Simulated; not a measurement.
All numbers below come from DFT PBE, scalar-relativistic, plane waves, PAW. All cells share a 420 eV cutoff and Γ-centred k meshes spaced at most about 0.3 Å⁻¹ (about 0.25 or finer for metals, 2π included). No spin polarisation.

Each guess is relaxed in cell and atoms at zero pressure, on a coarse mesh first where it starts far from rest and then on a converged one. The steps can't lower the symmetry of the start, but it can rise. Energies are static (0 K, no zero-point motion).

Two unrelaxed guesses for Be3CdS2:

A.

```xyz
6
Lattice="5.2170 0.0000 0.0000 -2.6085 4.5180 0.0000 0.0000 0.0000 3.6643" Properties=species:S:1:pos:R:3 pbc="T T T"
Be    1.3042    2.2590    1.6838
Be    2.6085    0.0000    1.6838
Be   -1.3042    2.2590    1.6838
Cd    0.0000    0.0000    3.2568
S     2.6085    1.5060    3.5292
S     0.0000    3.0120    3.5292
```

B.

```xyz
6
Lattice="4.2490 0.0000 0.0000 0.0000 4.2490 0.0000 0.0000 0.0000 4.9635" Properties=species:S:1:pos:R:3 pbc="T T T"
Be    0.0000    0.0000    0.0000
Be    0.0000    2.1245    2.4818
Be    2.1245    0.0000    2.4818
Cd    2.1245    2.1245    0.0000
S     0.0000    2.1245    0.0000
S     2.1245    0.0000    0.0000
```

Question: Do they relax into the same structure? If not, which is lower?

Answer: No. A ends lower, by 0.53 eV/atom. A: P6mm at 14.4 Å³/atom → P6/mmm at 14.2 Å³/atom; B: P4/mmm at 14.9 Å³/atom → P4/mmm at 17.8 Å³/atom. Counting S atoms around Be and Cd (those within 1.25 times the shortest such distance or 1.15 times the sum of covalent radii; the shortest distance is added where it is long for a bond; a slash parts the counts of unlike sites), the end of A has Be 4, Cd 12 from 3.6 Å and the end of B has Be 2/4 from 2.6 Å, Cd 4. End of A. Conventional cell: a = 5.598 Å, c = 3.142 Å. Be has 4 S at 2.25 Å, 2 Cd at 2.80 Å and 4 Be at 2.80 Å; around Cd lie 6 Be at 2.80 Å and 2 Cd at 3.14 Å; S has 6 Be at 2.25 Å. End of B. Conventional cell: a = 5.225 Å, c = 3.920 Å. Be on a site of symmetry 4/mmm has 4 S at 2.61 Å; Cd is surrounded by 4 S at 2.61 Å; around S lie 2 Be at 1.96 Å, 2 Be at 2.61 Å and 2 Cd at 2.61 Å; 1 more site not described.

Cells without such a test can be saddle points. Shaken at random and relaxed again, the end of A falls into a cell with space group P2_12_12 (No. 18), 0.35 eV/atom lower and the lowest form computed, so it is a saddle point or a shallow minimum. Even the lowest of the cells shown lies +0.04 eV/atom against the elements. Some structure types and database cells were kept out of the candidates from the start, so a known form may be missing.
